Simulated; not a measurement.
LiTi: convergence with ecutrho ratio

LiTi:

```
Li Ti
1.0
     2.23558   -1.32683    0.00000
     2.23558    1.32683    0.00000
    -0.99419    0.00000    4.48795
Li Ti
1 1
Direct
  0.33504 0.32729 0.26644
  0.67853 0.67380 0.75993
```

The cell was built by a generator and needn't be a form met in nature.

The cell isn't the ideal one: atoms moved at random, drawn with an rms of 0.05 Å.

- Program: an electronic-structure code
- Task: convergence study
- Functional: PBE
- Potentials or basis: built-in PAW
- Cutoff: 420 eV
- Density cutoff: 1680 eV
- k mesh: 8 × 8 × 5
- Occupations: fermi-dirac, width 0.1 eV
- Spin: no spin polarisation

These are the settings of the first run; the series varies ecutrho ratio, with any setting tied to it.

Hardware: 2 threads of Arm Neoverse V1, on a shared host.

| ecutrho ratio | energy less the tightest run, at zero smearing (meV/atom) | SCF cycles | CPU time (s) | peak memory (GiB) |
| --- | --- | --- | --- | --- |
| 4 | 0.00 | 7 | 4.8 | 0.35 |
| 5 | 0.00 | 7 | 4.8 | 0.35 |
| 6 | 0.00 | 7 | 4.7 | 0.36 |
| 8 | 0.00 | 7 | 4.8 | 0.36 |
| 10 | 0.00 | 7 | 4.9 | 0.38 |
| 12 | 0.00 | 7 | 5 | 0.39 |

Against the tightest run, the energy stays within 1 meV/atom from 4 on. The tightest run that finished is the yardstick and may itself not be fully converged.
